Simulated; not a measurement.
# Property card for AlB2Sb3

The calculation used DFT PBE, scalar-relativistic, plane waves, PAW.

Settings: cutoff 420 eV, Γ-centred mesh 12×12×2 on the computed 12-atom cell, Gaussian smearing of 0.10 eV; no spin polarisation.

The structure is relaxed at this level of theory with its symmetry kept, and needn't be the ground state of this composition.

```cif
data_structure
_symmetry_space_group_name_H-M 'P6_3mc'
_symmetry_Int_Tables_number 186
_cell_length_a 3.9002
_cell_length_b 3.9002
_cell_length_c 19.9303
_cell_angle_alpha 90.000
_cell_angle_beta 90.000
_cell_angle_gamma 120.000
_cell_volume 262.56
loop_
_atom_site_label
_atom_site_type_symbol
_atom_site_symmetry_multiplicity
_atom_site_Wyckoff_symbol
_atom_site_fract_x
_atom_site_fract_y
_atom_site_fract_z
_atom_site_occupancy
Al1 Al 2 b 0.66667 0.33333 0.83633 1
B1 B 2 b 0.66667 0.33333 0.15993 1
B2 B 2 b 0.66667 0.33333 0.50805 1
Sb1 Sb 2 b 0.66667 0.33333 0.27539 1
Sb2 Sb 2 b 0.66667 0.33333 0.62397 1
Sb3 Sb 2 b 0.66667 0.33333 0.97142 1
```

```json
{
 "Space group": "P6_3mc (No. 186)",
 "Volume per atom": "21.88 Å³",
 "Formation energy from the elements' standard states (uncorrected)": "+0.366 eV/atom",
 "Kohn–Sham band gap": "none (metal)",
 "Density of states at the Fermi level": "1.2 states/eV per cell",
 "Orbital (Löwdin) character within 0.5 eV of the Fermi level": "Sb 5p 34 %, B 2s 17 %, B 2p 17 %, Sb 5s 12 %, Al 3p 11 %, unprojected 6 %"
}
```

Spin-orbit coupling is left out, which matters for the bands of heavy elements.

Another cell of AlB2Sb3 relaxed alike, in I-4m2, lies 33 meV/atom lower, so this cell isn't the stable form at this level.

The cell was found from a structure generator's guess, not taken from experiment. Löwdin shares on free-atom orbitals overweight diffuse shells.

Wall time of the runs, where recorded: PBE single point (12 atoms), 8.4 min; PBE cell relaxation (2 runs, 6 to 12 atoms), 9.6 to 11 min each. They ran on one thread of Intel Xeon at 2.5 GHz (Skylake/Cascade Lake). Launch command: `dft run input.yaml --threads 1 --pin off --max-ram 2560MiB --backend cpu --events-out ev --progress --plain --runs-dir out`. The times give a sense of scale, and aren't a controlled comparison. The hosts were shared, so the times are rough. The program was a development build.
